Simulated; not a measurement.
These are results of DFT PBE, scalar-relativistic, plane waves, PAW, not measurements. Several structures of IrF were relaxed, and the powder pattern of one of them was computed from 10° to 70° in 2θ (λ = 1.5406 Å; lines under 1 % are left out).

Cu Kα1 powder pattern (kinematic, no thermal factors).
| 2θ (°) | relative intensity |
| --- | --- |
| 12.35 | 100 |
| 33.66 | 19 |
| 37.63 | 1 |
| 40.27 | 46 |
| 44.69 | 19 |
| 46.54 | 16 |
| 49.65 | 22 |
| 50.94 | 4 |
| 59.81 | 2 |
| 60.95 | 2 |
| 65.04 | 3 |
| 65.04 | 6 |
| 66.49 | 6 |

**Question.** Which structure gives it?
1.

```cif
data_structure
_symmetry_space_group_name_H-M 'P6/mmm'
_symmetry_Int_Tables_number 191
_cell_length_a 2.7061
_cell_length_b 2.7061
_cell_length_c 4.0257
_cell_angle_alpha 90.000
_cell_angle_beta 90.000
_cell_angle_gamma 120.000
_cell_volume 25.53
loop_
_atom_site_label
_atom_site_type_symbol
_atom_site_symmetry_multiplicity
_atom_site_Wyckoff_symbol
_atom_site_fract_x
_atom_site_fract_y
_atom_site_fract_z
_atom_site_occupancy
Ir1 Ir 1 b 0.00000 0.00000 0.50000 1
F1 F 1 a 0.00000 0.00000 0.00000 1
```

2.

```cif
data_structure
_symmetry_space_group_name_H-M 'P4/nmm:1'
_symmetry_Int_Tables_number 129
_cell_length_a 2.8657
_cell_length_b 2.8657
_cell_length_c 7.1643
_cell_angle_alpha 90.000
_cell_angle_beta 90.000
_cell_angle_gamma 90.000
_cell_volume 58.84
loop_
_atom_site_label
_atom_site_type_symbol
_atom_site_symmetry_multiplicity
_atom_site_Wyckoff_symbol
_atom_site_fract_x
_atom_site_fract_y
_atom_site_fract_z
_atom_site_occupancy
Ir1 Ir 2 c 0.00000 0.50000 0.39391 1
F1 F 2 c 0.00000 0.50000 0.80408 1
```

3.

```cif
data_structure
_symmetry_space_group_name_H-M 'P-6m2'
_symmetry_Int_Tables_number 187
_cell_length_a 2.6439
_cell_length_b 2.6439
_cell_length_c 4.1493
_cell_angle_alpha 90.000
_cell_angle_beta 90.000
_cell_angle_gamma 120.000
_cell_volume 25.12
loop_
_atom_site_label
_atom_site_type_symbol
_atom_site_symmetry_multiplicity
_atom_site_Wyckoff_symbol
_atom_site_fract_x
_atom_site_fract_y
_atom_site_fract_z
_atom_site_occupancy
Ir1 Ir 1 e 0.66667 0.33333 0.00000 1
F1 F 1 b 0.00000 0.00000 0.50000 1
```

**Answer.** 2. Its strongest line, at 2θ = 12.35°, has d = λ/(2 sin θ) = 7.164 Å and is the (0 0 1) reflection of the conventional P4/nmm cell with a = 2.866 Å, c = 7.164 Å. The others have their strongest lines at 38.4° (1); 45.2° (3).

The cells needn't be stable.
